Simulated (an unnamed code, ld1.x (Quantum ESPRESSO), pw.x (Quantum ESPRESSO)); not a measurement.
# From atom to crystal: PAW potential for titanium

```
Element                 : Ti (Z = 22)
Generator               : ld1.x (Quantum ESPRESSO) 7.5
Type                    : PAW
Functional              : PBE
Relativity              : scalar-relativistic
Frozen core             : [Ne]
Valence charge          : 12
Reference configuration : 3s2 3p6 3d2.5 4s1.5 4p0
Partial waves           : 3s (bound): rcut 1.35, rcutus 1.45 bohr; 4s (bound): rcut 1.35, rcutus 1.45 bohr; 3p (bound): rcut 2.10, rcutus 2.40 bohr; 4p (bound, empty): rcut 2.10, rcutus 2.40 bohr; 3d (bound): rcut 1.25, rcutus 1.35 bohr; 3d channel at 1.8 Ry: rcut 1.25, rcutus 1.35 bohr
Local potential         : all-electron potential smoothed inside 2.15 bohr (lloc = -1)
Core correction         : Bessel-smoothed model core, default radius (core density twice the valence density)
Augmentation charge     : PSQ, inside the norm-conserving radii
```

Atomic tests: cutoffs needed: 50 Ry and 80 Ry (the cutoffs (Ry, on a coarse ladder) from which the occupation-weighted sum of valence levels, in a spherical-Bessel basis at the reference potential, stays within 10 and 1 mRy of its value at 400 Ry); ghost test: no extra level below or beside the all-electron valence levels (s, p, d, f tested) (spherical-Bessel basis up to 400 Ry, 20 bohr box); configuration tests: 1 of 7 tests not solved or not reliable.

Crystal test: fcc Ti in pw.x 7.5, no spin, 14³ k-points, Fermi–Dirac smearing 0.01 Ry, cutoffs 100/800 Ry. The reference is all-electron LAPW (unnamed code) with the same functional, mesh and smearing; V0 and B0 come from Birch–Murnaghan fits to the pressures at five volumes. Errors are pseudo minus all-electron; Δ is the rms difference of the E(V) curves that follow from these fits, minima aligned, over ±6 % about the mean V0. Mesh and smearing are coarse, so the numbers serve the comparison and aren't converged zero-temperature values; the lattice is a test structure that the element need not adopt.

```
V (Å³/atom)  P all-electron (GPa)  P pseudo (GPa)
     16.608                  5.83            6.50
     17.045                  2.70            3.35
     17.482                 -0.10            0.49
     17.919                 -2.60           -2.05
     18.356                 -4.83           -4.35
```

All-electron: a0 = 4.119 Å (V0 = 17.47 Å³/atom), B0 = 106.1 GPa.

Pseudopotential: mean pressure error (GPa): +0.59; a0 (Å): 4.126; a0 error (%): +0.19; B0 error (%): -0.0; Δ (meV/atom): 2.2. Atomic configuration tests: 1 of 7 tests not solved or not reliable.

**Question.** At the middle volume, how do free energy and pressure move when the wave cutoff is lowered (ecutrho held at 800 Ry)?

**Answer.**

```csv
cutoff (Ry),shift of F (meV/atom),shift of P (GPa)
45,+208.4,-12.04
60,+14.3,-0.12
80,+7.1,-0.27
```

The run at the middle volume (104 k-points, 9 iterations) took about 35 s on one core of a shared host (Neoverse-V2, 96 threads, 742 GiB, load 38).
